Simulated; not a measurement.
# Structure search: one Mg3BeTe4 candidate

These are results of DFT PBE, scalar-relativistic, plane waves, PAW, not measurements. Cutoff 420 eV, Gaussian smearing, Γ-centred meshes. Cell and atoms relax first on a coarse mesh, the cell is then made exact in the group found at 0.06 to 0.08 Å, and last on a converged mesh; the steps can't lower the symmetry of their start. No spin polarisation.

The guess for Mg3BeTe4 was proposed by analogy with related compounds (P-4m2, No. 115). Its size is a guess.

```yaml
crystal:
  lattice:
    - [4.40000, 0.00000, 0.00000]
    - [0.00000, 4.40000, 0.00000]
    - [0.00000, 0.00000, 12.44000]
  atoms:
    - { symbol: Mg, position: [0.50000, 0.50000, 0.74000] }
    - { symbol: Mg, position: [0.50000, 0.50000, 0.26000] }
    - { symbol: Mg, position: [0.00000, 0.00000, 0.50000] }
    - { symbol: Be, position: [0.00000, 0.00000, 0.00000] }
    - { symbol: Te, position: [0.50000, 0.00000, 0.90500] }
    - { symbol: Te, position: [0.00000, 0.50000, 0.09500] }
    - { symbol: Te, position: [0.00000, 0.50000, 0.62500] }
    - { symbol: Te, position: [0.50000, 0.00000, 0.37500] }
```

The zero of energy is the elements' standard structures at the same level; no fitted shifts are applied.

Task: Where does the relaxation end?

Result: The symmetry stays P-4m2 (No. 115). The volume per atom grows by 3.8 %, from 30.1 to 31.3 Å³. The shortest distance goes from 2.50 Å (Be–Te) to 2.55 Å (Be–Te). Conventional cell: a = 4.399 Å, c = 12.923 Å. Around Mg on a site of symmetry 2mm lie 4 Te at 2.79–2.80 Å; around Mg on a site of symmetry -4m2 lie 4 Te at 2.79 Å; Be is surrounded by 4 Te at 2.55 Å; Te on its first site has 2 Be at 2.55 Å and 2 Mg at 2.80 Å; around Te on its second site lie 4 Mg at 2.79 Å.

Space group P-4m2 (No. 115). a = 4.399 Å, b = 4.399 Å, c = 12.923 Å, α = 90.00°, β = 90.00°, γ = 90.00°
```json
{"atom": "Mg", "site": "2f", "symmetry": "2mm.", "x": "0.5000", "y": "0.5000", "z": "0.7655"}
{"atom": "Mg", "site": "1d", "symmetry": "-4m2", "x": "0.0000", "y": "0.0000", "z": "0.5000"}
{"atom": "Be", "site": "1a", "symmetry": "-4m2", "x": "0.0000", "y": "0.0000", "z": "0.0000"}
{"atom": "Te", "site": "2g", "symmetry": "2mm.", "x": "0.5000", "y": "0.0000", "z": "0.8996"}
{"atom": "Te", "site": "2g", "symmetry": "2mm.", "x": "0.0000", "y": "0.5000", "z": "0.6328"}
```

Task: How does it come out in energy, and is it a metal?

Result:

| Item | Value |
| --- | --- |
| Formation energy | −0.702 eV/atom |
| Gap on the 6×6×2 mesh of the 8-atom cell | 2.29 eV |

The last run used Gaussian smearing of 0.02 eV. Spin–orbit coupling, which can matter for Te, is left out. Kohn–Sham gaps at this level usually fall short of measured ones. The missing spin–orbit coupling can work the other way here. The reference form of Te is held partly by dispersion forces, which this level lacks. A structure relaxed within its symmetry needn't be a true minimum. Another cell of the same search, in Pmn2_1, lies 25 meV/atom lower, so this cell isn't the stable form at this level.

Time and hardware: 3 of the runs behind this (PBE cell relaxation; inputs of 8 to 16 atoms) needed 36 s to 5.8 min of wall time each, on one thread of Intel Xeon 6975P-C (Granite Rapids). Launch command: `dft run input.yaml --threads 1 --pin off --max-ram 2560MiB --backend cpu --events-out ev --progress --plain --runs-dir out`. The hosts were shared, and the program was a development build.
